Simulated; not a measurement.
A relaxation computed with an electronic-structure code, from input to last step.

```yaml
crystal:
  lattice:
    - [3.1522606331, 0.0, 0.0]
    - [0.0, 3.1522606331, 0.0]
    - [0.0, 0.0, 5.3280715852]
  atoms:
    - { symbol: B, position: [0.0, 0.5, 0.18] }
    - { symbol: B, position: [0.5, 0.0, 0.82] }
    - { symbol: Pt, position: [0.0, 0.5, 0.64] }
    - { symbol: Pt, position: [0.5, 0.0, 0.36] }
    - { symbol: O, position: [0.0, 0.0, 0.0] }
    - { symbol: O, position: [0.5, 0.5, 0.0] }
basis:
  ecutwfc: 420
kpoints:
  mp_grid: { grid: [6, 6, 4] }
hamiltonian:
  xc: pbe
scf:
  occupations: { method: gaussian, width: 0.1 }
  lower_state_search: "off"
output:
  forces: true
  stress: true
  eigenvalues: true
relax:
  adjacent_minimum: "off"
  f_tol: 0.04
  max_steps: 70
  cell: { stress_tol: 0.4 }
```

```bash
dft run input.yaml --threads 1 --pin off --max-ram 2560MiB --backend cpu --events-out ev --progress --plain --runs-dir out
```

The calculation used an electronic-structure code, DFT PBE, scalar-relativistic, plane waves, PAW.

Of 29 frames 10 are shown, positions in Å and forces in eV/Å; the SCF threshold varies from step to step. Steps run on the plane waves of an earlier cell, with a Pulay correction in the pressure. The basis is chosen afresh for the last frame, the zero of the energies, and at times for earlier ones too; energy and pressure can step there, also at an unchanged geometry. Here that happened at steps 23 (-106 meV/atom, 10.1 GPa), 27 (-3 meV/atom, 0.2 GPa); frames between the last choice of the basis and such a step carry an error that grows, as the cell changes, to that size. The mark taken_back stands on steps that the optimiser undid.

```xyz
6
Lattice="3.1523 0.0000 0.0000 0.0000 3.1523 0.0000 0.0000 0.0000 5.3281" Properties=species:S:1:pos:R:3:forces:R:3 pbc="T T T" step=1 free_energy_over_end_meV_per_atom=1048.73 pressure_GPa=25.64
B     0.0000    1.5761    0.9591    0.0000    0.0000   -1.0684
B     1.5761    0.0000    4.3690    0.0000    0.0000    1.0684
Pt    0.0000    1.5761    3.4100    0.0000    0.0000   -1.9768
Pt    1.5761    0.0000    1.9181    0.0000    0.0000    1.9768
O     0.0000    0.0000    0.0000    0.0000    0.0000    0.0000
O     1.5761    1.5761    0.0000    0.0000    0.0000    0.0000
6
Lattice="3.2861 0.0000 0.0000 0.0000 3.2861 0.0000 0.0000 0.0000 5.8761" Properties=species:S:1:pos:R:3:forces:R:3 pbc="T T T" step=4 free_energy_over_end_meV_per_atom=790.63 pressure_GPa=-6.20
B     0.0000    1.6431    0.6818    0.0000    0.0000   -0.2106
B     1.6431    0.0000    5.1943    0.0000    0.0000    0.2106
Pt    0.0000    1.6431    3.4471    0.0000    0.0000   -0.9636
Pt    1.6431    0.0000    2.4290    0.0000    0.0000    0.9636
O     0.0000    0.0000    0.0000    0.0000    0.0000    0.0000
O     1.6431    1.6431    0.0000    0.0000    0.0000    0.0000
6
Lattice="3.3302 0.0000 0.0000 0.0000 3.3302 0.0000 0.0000 0.0000 5.6458" Properties=species:S:1:pos:R:3:forces:R:3 pbc="T T T" step=7 free_energy_over_end_meV_per_atom=718.23 pressure_GPa=3.68
B     0.0000    1.6651    0.5764    0.0000    0.0000    0.9577
B     1.6651    0.0000    5.0694    0.0000    0.0000   -0.9577
Pt    0.0000    1.6651    3.1407    0.0000    0.0000   -0.7048
Pt    1.6651    0.0000    2.5051    0.0000    0.0000    0.7048
O     0.0000    0.0000    0.0000    0.0000    0.0000    0.0000
O     1.6651    1.6651    0.0000    0.0000    0.0000    0.0000
6
Lattice="3.5067 0.0000 0.0000 0.0000 3.5067 0.0000 0.0000 0.0000 4.9322" Properties=species:S:1:pos:R:3:forces:R:3 pbc="T T T" step=10 free_energy_over_end_meV_per_atom=552.80 pressure_GPa=18.47 taken_back
B     0.0000    1.7534    0.5407    0.0000    0.0000   -2.1085
B     1.7534    0.0000    4.3914    0.0000    0.0000    2.1085
Pt    0.0000    1.7534    2.3854    0.0000    0.0000    2.4151
Pt    1.7534    0.0000    2.5468    0.0000    0.0000   -2.4151
O     0.0000    0.0000    0.0000    0.0000    0.0000    0.0000
O     1.7534    1.7534    0.0000    0.0000    0.0000    0.0000
6
Lattice="3.4674 0.0000 0.0000 0.0000 3.4674 0.0000 0.0000 0.0000 5.5495" Properties=species:S:1:pos:R:3:forces:R:3 pbc="T T T" step=13 free_energy_over_end_meV_per_atom=376.16 pressure_GPa=1.12
B     0.0000    1.7337    0.6172    0.0000    0.0000   -1.1591
B     1.7337    0.0000    4.9322    0.0000    0.0000    1.1591
Pt    0.0000    1.7337    2.5478    0.0000    0.0000    0.7279
Pt    1.7337    0.0000    3.0017    0.0000    0.0000   -0.7279
O     0.0000    0.0000    0.0000    0.0000    0.0000    0.0000
O     1.7337    1.7337    0.0000    0.0000    0.0000    0.0000
6
Lattice="3.1695 0.0000 0.0000 0.0000 3.1695 0.0000 0.0000 0.0000 6.5832" Properties=species:S:1:pos:R:3:forces:R:3 pbc="T T T" step=17 free_energy_over_end_meV_per_atom=202.85 pressure_GPa=-3.00
B     0.0000    1.5847    0.6350    0.0000    0.0000   -0.0289
B     1.5847    0.0000    5.9482    0.0000    0.0000    0.0289
Pt    0.0000    1.5847    2.6261    0.0000    0.0000   -0.6903
Pt    1.5847    0.0000    3.9571    0.0000    0.0000    0.6903
O     0.0000    0.0000    0.0000    0.0000    0.0000    0.0000
O     1.5847    1.5847    0.0000    0.0000    0.0000    0.0000
6
Lattice="3.0571 0.0000 0.0000 0.0000 3.0571 0.0000 0.0000 0.0000 6.9018" Properties=species:S:1:pos:R:3:forces:R:3 pbc="T T T" step=20 free_energy_over_end_meV_per_atom=172.41 pressure_GPa=-4.81
B     0.0000    1.5286    0.6375    0.0000    0.0000    0.2885
B     1.5286    0.0000    6.2643    0.0000    0.0000   -0.2885
Pt    0.0000    1.5286    2.6283    0.0000    0.0000   -0.0425
Pt    1.5286    0.0000    4.2735    0.0000    0.0000    0.0425
O     0.0000    0.0000    0.0000    0.0000    0.0000    0.0000
O     1.5286    1.5286    0.0000    0.0000    0.0000    0.0000
6
Lattice="3.0597 0.0000 0.0000 0.0000 3.0597 0.0000 0.0000 0.0000 6.8146" Properties=species:S:1:pos:R:3:forces:R:3 pbc="T T T" step=23 free_energy_over_end_meV_per_atom=62.18 pressure_GPa=10.14
B     0.0000    1.5298    0.6364    0.0000    0.0000   -0.2420
B     1.5298    0.0000    6.1782    0.0000    0.0000    0.2420
Pt    0.0000    1.5298    2.6124    0.0000    0.0000    0.1838
Pt    1.5298    0.0000    4.2022    0.0000    0.0000   -0.1838
O     0.0000    0.0000    0.0000    0.0000    0.0000    0.0000
O     1.5298    1.5298    0.0000    0.0000    0.0000    0.0000
6
Lattice="3.0028 0.0000 0.0000 0.0000 3.0028 0.0000 0.0000 0.0000 7.3333" Properties=species:S:1:pos:R:3:forces:R:3 pbc="T T T" step=26 free_energy_over_end_meV_per_atom=3.41 pressure_GPa=0.14
B     0.0000    1.5014    0.6745    0.0000    0.0000   -0.0224
B     1.5014    0.0000    6.6589    0.0000    0.0000    0.0224
Pt    0.0000    1.5014    2.7221    0.0000    0.0000    0.0218
Pt    1.5014    0.0000    4.6112    0.0000    0.0000   -0.0218
O     0.0000    0.0000    0.0000    0.0000    0.0000    0.0000
O     1.5014    1.5014    0.0000    0.0000    0.0000    0.0000
6
Lattice="3.0005 0.0000 0.0000 0.0000 3.0005 0.0000 0.0000 0.0000 7.3593" Properties=species:S:1:pos:R:3:forces:R:3 pbc="T T T" step=29 free_energy_over_end_meV_per_atom=0.00 pressure_GPa=-0.06
B     0.0000    1.5002    0.6759    0.0000    0.0000   -0.0018
B     1.5002    0.0000    6.6834    0.0000    0.0000    0.0018
Pt    0.0000    1.5002    2.7285    0.0000    0.0000   -0.0020
Pt    1.5002    0.0000    4.6308    0.0000    0.0000    0.0020
O     0.0000    0.0000    0.0000    0.0000    0.0000    0.0000
O     1.5002    1.5002    0.0000    0.0000    0.0000    0.0000
```

The start puts this composition into another compound's structure type, which needn't suit it. At the end the space group is P4/nmm (tolerance 0.05 Å).

The run took 93 s on 1 thread of Oxide Virtual Turin-like Processor (Zen 5), on a shared host, peak memory 0.42 GiB.

The k mesh is coarse. Spin–orbit coupling is left out, which can shift energies with elements as heavy as these. Spin polarisation was left out, and a magnetic state may lie lower.